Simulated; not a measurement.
Calculated ⁹³Nb nuclear quadrupole resonance for LiNbO₃ under strain

Cell: a COD entry, relaxed with PBE at fixed cell and then changed (z compressed by 2 %, ions relaxed).

```
Li Nb O
1.0
     2.60600    1.50457    4.68962
    -2.60600    1.50457    4.68962
     0.00000   -3.00915    4.68962
Li Nb O
2 2 6
Direct
  0.35697 0.35697 0.35697
  0.64303 0.64303 0.64303
  0.14337 0.14337 0.14337
  0.85663 0.85663 0.85663
  0.56227 0.95579 0.21821
  0.21821 0.56227 0.95579
  0.95579 0.21821 0.56227
  0.43773 0.04421 0.78179
  0.78179 0.43773 0.04421
  0.04421 0.78179 0.43773
```

Atom numbers follow the list; atoms alike are taken as one site, whose name carries the number of the first.

Method: Kohn–Sham DFT, PBE, plane waves and PAW, scalar-relativistic, 420 eV cutoff, Γ-centred 7×7×7 k-points, Fermi–Dirac smearing 0.02 eV.

⁹³Nb: I = 9/2, Q = -320.0 mb (year-2017 value). Static lattice, zero field.

(1) The simulated lines lie at 2.63, 5.25, 7.88, 10.5 MHz. What are |C_Q|, η and |V_zz| at Nb?

Results:

(1) For I = 9/2 and η = 0 the lines are |C_Q|/24 times 1, 2, 3 and 4; η shifts the lowest up most. Here |C_Q| = 63.0 MHz, η = 0.00 and |V_zz| = 8.15 × 10²¹ V/m². The calculation gives V_zz positive; the lines don't show the sign. The site has 6 O at 1.89–2.14 Å.

An axis of threefold or higher order runs through Nb, so V_zz lies along it and η is zero.

Without spin–orbit coupling (the program notes it for Nb) the gradients can shift by some per cent, and by up to a factor of two, as the program warns.

The run behind this (10 atoms in its input) took 13 s of wall time on 4 threads of Intel Xeon Platinum 8488C (Sapphire Rapids), with a peak memory of 0.64 GiB. The command was `dft run input.yaml --threads 4 --pin off --max-ram 8192MiB --backend cpu --events-out ev --progress --plain --runs-dir out`. The host was shared with other jobs. The program was a development build.
